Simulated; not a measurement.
# What settings do to one calculation: F started on a C site in antifluorite Be2C, 24 atoms, charge +1

unnamed code (PAW, plane waves), atoms fixed. The base input:

```yaml
crystal:
  lattice:
    - [0.000000, 4.310638, 4.310638]
    - [4.310638, 0.000000, 4.310638]
    - [4.310638, 4.310638, 0.000000]
  atoms:
    - { symbol: Be, position: [0.873397, 0.370457, 0.388478] }
    - { symbol: Be, position: [0.370183, 0.873069, 0.883658] }
    - { symbol: Be, position: [0.382312, 0.876716, 0.360879] }
    - { symbol: Be, position: [0.878392, 0.380338, 0.881241] }
    - { symbol: Be, position: [0.374222, 0.377827, 0.883391] }
    - { symbol: Be, position: [0.873159, 0.868185, 0.393587] }
    - { symbol: Be, position: [0.132528, 0.120404, 0.122550] }
    - { symbol: Be, position: [0.635180, 0.627486, 0.618378] }
    - { symbol: Be, position: [0.365823, 0.379035, 0.372836] }
    - { symbol: Be, position: [0.885338, 0.860039, 0.873093] }
    - { symbol: Be, position: [0.120434, 0.134408, 0.630467] }
    - { symbol: Be, position: [0.628962, 0.628629, 0.110463] }
    - { symbol: Be, position: [0.128040, 0.633436, 0.120742] }
    - { symbol: Be, position: [0.617303, 0.112380, 0.640729] }
    - { symbol: Be, position: [0.607839, 0.137585, 0.124472] }
    - { symbol: Be, position: [0.117280, 0.623402, 0.635102] }
    - { symbol: C, position: [0.997990, 0.012488, 0.986492] }
    - { symbol: C, position: [0.004322, 0.997411, 0.502564] }
    - { symbol: C, position: [0.510931, 0.488102, 0.993245] }
    - { symbol: C, position: [0.002031, 0.501178, 0.003915] }
    - { symbol: C, position: [0.503656, 0.979801, 0.497070] }
    - { symbol: C, position: [0.502553, 0.005843, 0.986457] }
    - { symbol: C, position: [0.996402, 0.492094, 0.502482] }
    - { symbol: F, position: [0.513908, 0.506879, 0.493092] }
kpoints:
  mp_grid: { grid: [2, 2, 2], shift: [0.5, 0.5, 0.5] }
hamiltonian:
  xc: pbesol
total_charge: 1
scf:
  occupations: { method: fermi_dirac, width: 0.01 }
output:
  forces: true
  eigenvalues: true
  populations: true
  charged_corrections: { epsilon: 10 }
```

Command:

```sh
dft run in.yaml --threads 7 --pin off --max-ram 13300MiB --runs-dir r --events-out ev --progress --plain
```

It converged in 7 iterations and 1.1 s of wall time on 7 threads of a Neoverse-V2 processor, on a host shared with other runs; peak host memory 0.64 GiB; largest force component 2.49 eV/Å. The cutoff was the default, 420 eV. The base isn't a converged reference: it has few k points, and its atoms are unrelaxed. Each run below changes the keys shown and caps the iterations.

```
run                                                             changed     ending  iterations  free energy less the base (meV per atom)  rms change of forces (eV/Å)  change of pressure (GPa)  wall time (s, shared host)
  1                       mixing beta 0.03, ecutwfc 240 eV, max_iter 60  converged           8                                     340.7                        0.077                         –                     0.6 CPU
  2                                         ecutwfc 240 eV, max_iter 60  converged           7                                     340.7                        0.077                         –                     0.6 CPU
  3                                                          max_iter 6  converged           6                                       0.0                        0.000                         –                     1.1 CPU
  4                                       n_extra_bands 60, max_iter 80  converged           7                                       0.0                        0.000                         –                     1.4 CPU
  5                                       n_extra_bands 1, max_iter 100  converged           7                                       0.0                        0.000                         –                     0.9 CPU
  6                               xc r2scan, accuracy low, max_iter 100  converged           7                                other zero                        0.136                         –                     2.1 CPU
  7  occupations fixed, dispersion d3bjatm, width 0.001 eV, max_iter 80  converged           7                                other zero                        0.001                         –                     1.6 CPU
  8                                 xc pbe, dispersion d4, max_iter 100  converged           7                                other zero                        0.032                         –                     1.6 CPU
```

«Other zero»: another functional, charge or dispersion term moves the zero of energy, so the difference says nothing of accuracy.

Task: Which changes leave the result alone, and which of the same physical model moves the forces most?

Result: The forces move by under 0.002 eV/Å in runs 3, 4, 5. Run 2 (ecutwfc 240 eV, max_iter 60) moves them most among the runs with the same functional, charge and dispersion term, by 0.077 eV/Å.
